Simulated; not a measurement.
SiGeO4 (C222_1) at 2 levels of theory

One geometry, relaxed with PBE; plane waves with PAW potentials, scalar-relativistic. No spin polarisation. Gaps are the least over mesh and band path; pressure is positive in compression.

```
CELL_PARAMETERS angstrom
3.59327 -3.58950 0.00000
3.59327 3.58950 0.00000
0.00000 0.00000 7.11831
ATOMIC_POSITIONS crystal
Si 0.80943 0.80943 0.50000
Si 0.19057 0.19057 0.00000
Ge 0.30911 0.69089 0.25000
Ge 0.69089 0.30911 0.75000
O 0.23612 0.87917 0.04983
O 0.76388 0.12083 0.54983
O 0.12083 0.76388 0.45017
O 0.35851 0.26963 0.81249
O 0.87917 0.23612 0.95017
O 0.26963 0.35851 0.18751
O 0.73037 0.64149 0.68751
O 0.64149 0.73037 0.31249
```

```
level  cutoff (eV)  k mesh  gap (eV)  pressure (GPa)
  PBE          420   6×6×4      4.22             0.0
```

Problem. What comes out on the same cell with PBEsol?

Solution.
| level | cutoff (eV) | k mesh | gap (eV) | pressure (GPa) |
| --- | --- | --- | --- | --- |
| PBEsol | 420 | 6×6×4 | 4.16 | -2.9 |

The structure comes from a generated guess; another structure or a mixture of phases may lie lower.

Wall-clock times with 12 atoms in the input, where recorded: PBEsol single point, 3.8 min; PBE single point, 4.3 min; PBE cell relaxation, 4.7 min. They ran on one thread of Intel Xeon at 2.7 GHz. This isn't a like-for-like benchmark. The hosts were shared with other jobs. The program was a development build.
